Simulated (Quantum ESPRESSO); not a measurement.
Runs of Quantum ESPRESSO 7.5 on PtS. The structure is cubic, space group F-43m (No. 216). Conventional cell: a = 5.791 Å, b = 5.791 Å, c = 5.791 Å, α = 90.00°, β = 90.00°, γ = 90.00°. Around Pt (site symmetry -43m) lie 4 S at 2.51 Å. S (site symmetry -43m) is surrounded by 4 Pt at 2.51 Å. The cell comes from a database or a generator and needn't be the stable form of this composition.

```tsv
U	gap on the mesh (eV)	pressure (GPa)
Pt d U = 0.0001 eV	none	-19.3
Pt d U = 4.0 eV	none	(a)
Pt d U = 6.0 eV	none	-20.2
Pt d U = 2.0 eV	none	-19.8
Pt d U = 8.0 eV	none	-20.2
```

Alike in all rows: task Hubbard U by linear response; level LDA+U; potentials or basis PseudoDojo 0.4.1 SR LDA standard; no spin polarisation; cell as given; k mesh 4 × 4 × 4; cutoff (eV) 1034; smearing fermi-dirac 0.05 eV; the mesh is coarse, so values aren't converged.

Estimate the missing entries.

(a) -20.1.

Caveats: all runs use coarse meshes; U without spin polarisation on a metal has little footing.

A k mesh can miss the band edges, and the runs leave out spin-orbit coupling on Pt.

A gap of «none» marks a metal or a gap under the smearing width.

Time and hardware: 5 timed runs behind this (inputs of 2 atoms) took 3.3 to 3.7 min of wall time each (median 3.6 min), on one thread of Arm Neoverse V1. The hosts were shared with other jobs, which can slow a run.
